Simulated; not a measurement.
Input and output of a band-structure calculation on a free-standing honeycomb monolayer of BAs (PBE). Cell and atoms come from a relaxation with r2SCAN.

```yaml
crystal:
  lattice:
    - [3.3657076161, 0.0, 0.0]
    - [-1.6828538081, 2.9147882972, 0.0]
    - [0.0, 0.0, 24.6]
  atoms:
    - { symbol: B, position: [0.3333333333, 0.6666666667, 0.3333308582] }
    - { symbol: As, position: [0.6666666667, 0.3333333333, 0.3333358084] }
  periodic: [true, true, false]
kpoints:
  mp_grid: { grid: [12, 12, 1] }
  band_path:
    path:
      - [0, 0, 0]
      - [0.5, 0, 0]
      - [0.3333333333333, 0.3333333333333, 0]
      - [0, 0, 0]
    npoints: 10
hamiltonian:
  xc: pbe
scf:
  occupations: { method: fermi_dirac, width: 0.02 }
  n_extra_bands: 4
output:
  forces: true
  stress: true
  eigenvalues: true
```

In the abridged output below, numbers in square brackets stand for lines, or ends of lines, that were taken out.
```
Warning: the atoms were moved onto the symmetric positions of the space group found under crystal.symmetry.tolerance 1.0e-5 (fractional […]
scf.n_extra_bands = 4 over 9 filled bands (N_el = 18.0): the run solves 13 bands
Functional definition: PBE
Crystal: 2 atoms, lattice volume = 241.334 Å³
Basis set: ecut = 420 eV, 4751 PW (Γ)
Symmetry: 12 space group operations
Space group: P-6m2 (ITA 187)
k-points: 19 of 144 (time reversal used)
Free energy (F): -5011.340333 eV
[1]
--- 2D stress c σ (N/m, compression-positive) ---
[2]
--- Band table (eV; the first three rows and the last of 19) ---
[3]
```

The rows of the band table are 0: (0, 0, 0) = Γ, 1: (0, 0.083, 0), 2: (0, 1/6, 0), 18: (1/3, 1/3, 0) = K.

Question: Give the withheld lines. They hold the Fermi energy and the band table, the stress.

Answer:
```
[1]
Fermi energy:    -4.509166 eV
[2]
        0.901167       0.000000       0.000000
        0.000000       0.901167       0.000000
        0.000000       0.000000       0.000000
  P = ½ c Tr σ = 0.9012 N/m
[3]
  k-point 0: bands = […, -40.3580, -40.3580, -18.7899, -8.8686, -6.4033, -6.4033, -1.2790 (-1.2791°), -0.9145 (-0.9146°), -0.2670, -0.0062]
  k-point 1: bands = […, -40.3584, -40.3581, -18.6927, -8.7583, -7.0374, -6.6171, -1.1581 (-1.1581°), -0.8045 (-0.8045°), -0.1480, 0.2968]
  k-point 2: bands = […, -40.3593, -40.3583, -18.4041, -8.4307, -8.4225, -7.1120, -1.1465 (-1.1465°), -0.7764 (-0.7765°), 0.2003, 0.9207]
  k-point 18: bands = […, -40.3620, -40.3610, -15.8471, -12.8094, -10.9366, -4.8828, -4.1355, 1.5326, 1.8180, 3.6463]
```
Only the leading digits can be foreseen; the rest is this run's record.

PBE gives a direct gap of 0.75 eV at K. The gap is the least over the mesh and the extra points. At this geometry PBE finds +0.90 N/m, compression counted positive: its own equilibrium area is larger.

Run as `dft run input.yaml --threads 2 --pin off --max-ram 20275MiB --backend cpu --events-out ev --progress --plain --runs-dir out`. Wall time 4 s on 2 threads of AMD EPYC 7R13 Processor (Zen 3), with other jobs on the host, load about 1.2 per core; peak host memory 0.64 GiB.

Spin-unpolarised throughout. Whether this structure exists isn't addressed.

The runs are scalar-relativistic, without spin-orbit coupling.
